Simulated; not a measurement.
ZrSe2 as a 1T monolayer at its r2SCAN geometry, run in a PAW code at 2 levels of theory. The calculation is non-magnetic, and the structure need not be a phase that has been made.

The PBE+SOC input:
```yaml
crystal:
  lattice:
    - [3.8112945803, 0.0, 0.0]
    - [-1.9056472902, 3.3006779279, 0.0]
    - [0.0, 0.0, 30.8140443112]
  atoms:
    - { symbol: Zr, position: [0.0, 0.0, 0.2920746108] }
    - { symbol: Se, position: [0.3333333333, 0.6666666667, 0.3427021403] }
    - { symbol: Se, position: [0.6666666667, 0.3333333333, 0.2414470813] }
  periodic: [true, true, false]
kpoints:
  mp_grid: { grid: [12, 12, 1] }
  band_path:
    path:
      - [0.0, 0.0, 0.0]
      - [0.5, 0.0, 0.0]
      - [0.3333333333, 0.3333333333, 0.0]
      - [0.0, 0.5, 0.0]
    npoints: 1
hamiltonian:
  xc: pbe
scf:
  occupations: { method: fermi_dirac, width: 0.02 }
  n_extra_bands: 8
magnetization:
  noncollinear: true
  spin_orbit: true
output:
  forces: true
  stress: true
  eigenvalues: true
```

Main results, then, where recorded, the levels near the gap in eV from the Fermi energy (columns number the bands from 0), one row a point of the path (Γ, M, K, M):
```
Crystal: 3 atoms, lattice volume = 387.636 Å³
Symmetry: 12 space group operations + 12 with time reversal
Magnetic group: BNS 164.86 (UNI 1316)
```
```
Basis set: ecut = 420 eV, 7567 PW (Γ)
Bands: 52, of which v1, the nominal top of the filled ones, is band 44 counted from 1 (43 counted from 0)
k-points: 19 of 144
Free energy (F): -15127.245026 eV
Fermi energy:    -5.306641 eV
--- Forces (eV/Å), atoms counted from 1 ---
  atom   1  Zr      0.00000      0.00000      0.00000
  atom   2  Se      0.00000      0.00000      0.16345
  atom   3  Se      0.00000      0.00000    -0.16345
--- 2D stress c σ (N/m, compression-positive) ---
        0.114673       0.000000       0.000000
        0.000000       0.114673       0.000000
        0.000000       0.000000       0.000000
  P = ½ c Tr σ = 0.1147 N/m
```
```tsv
band_38	band_39	band_40	band_41	band_42	band_43	band_44	band_45	band_46	band_47	band_48	band_49
-1.442	-1.442	-0.481	-0.481	-0.202	-0.202	0.782	0.782	0.790	0.790	1.457	1.457
-2.720	-2.720	-1.829	-1.829	-1.369	-1.369	0.228	0.228	2.225	2.225	2.566	2.566
-2.417	-2.417	-2.391	-2.391	-2.221	-2.221	1.475	1.475	2.083	2.083	2.177	2.177
-2.720	-2.720	-1.829	-1.829	-1.369	-1.369	0.228	0.228	2.225	2.225	2.566	2.566
```

With PBE+SOC the valence top lies at Γ and the conduction bottom at M, 0.43 eV higher; the smallest vertical gap, at Γ, is 0.98 eV.

Question: Another run on the same cell gave
```
Basis set: ecut = 500 eV, 9683 PW (Γ)
Bands: 26, of which v1, the nominal top of the filled ones, is band 22 counted from 1 (21 counted from 0)
k-points: 7 of 36
hybrid outer 1: dexx = +1.041e-3 eV, tail = 2.20e-6 eV
hybrid outer 2: dexx = +1.216e-8 eV, tail = 1.10e-9 eV, Δε = 5.77e-4 eV, ΔF = 8.77e-4 eV/Å
Free energy (F): -15155.168021 eV
Fermi energy:    -6.314361 eV
--- Forces (eV/Å), atoms counted from 1 ---
  atom   1  Zr      0.00000      0.00000      0.00000
  atom   2  Se      0.00000      0.00000    -0.07070
  atom   3  Se      0.00000      0.00000      0.07070
--- 2D stress c σ (N/m, compression-positive) ---
       -0.115337       0.000000       0.000000
        0.000000      -0.115337       0.000000
        0.000000       0.000000       0.000000
  P = ½ c Tr σ = -0.1153 N/m
```
```tsv
band_19	band_20	band_21	band_22	band_23	band_24
-1.087	0.000	0.000	1.969	1.969	2.749
-2.613	-1.540	-1.164	1.383	3.543	3.926
-2.205	-2.205	-2.050	2.758	3.432	3.432
-2.613	-1.540	-1.164	1.383	3.543	3.926
```
Which level of theory and mesh gave it?

Answer: It is r2SCANh, judged by the exchange loop and the size of the gap (a near hybrid could fit too), on 6×6×1; the blocks that differ from the first input, but for the band path:
```yaml
kpoints:
  mp_grid: { grid: [6, 6, 1] }
hamiltonian:
  xc: r2scanh
scf:
  occupations: { method: fixed }
  n_extra_bands: 4
```
(magnetization left out)
The r2SCANh gap is indirect, 1.38 eV (Γ to M), below the direct gap of 1.97 eV at Γ. The mean stress, -0.1 N/m, is small, and the program warns that its thresholds are loose for a hybrid's stress.

The hybrids run on coarser meshes, which limits their stresses and small splittings of levels.

Totals of different functionals, or with and without spin-orbit coupling, can't be compared.

Only the levels marked +SOC include spin-orbit coupling.

The meshes of the hybrids are coarse, so their gaps aren't converged to the digits shown.

Timing: 5 timed runs behind this (inputs of 3 atoms) took 5.9 to 42 s of wall time each (median 17 s), on 2 threads of AMD EPYC 7R13 (Zen 3), plus one NVIDIA H100 GPU for 4 of the runs. Of these: PBE band structure, 5.9 s on 2 threads; r2SCAN relaxation, 13 s on one NVIDIA H100 GPU, with 2 threads; r2SCANh single point, 42 s on one NVIDIA H100 GPU, with 2 threads; PBE relaxation, 42 s on one NVIDIA H100 GPU, with 2 threads. The times give a sense of scale, and aren't a controlled comparison. The hosts were shared, so the times are rough. The program was a development build.
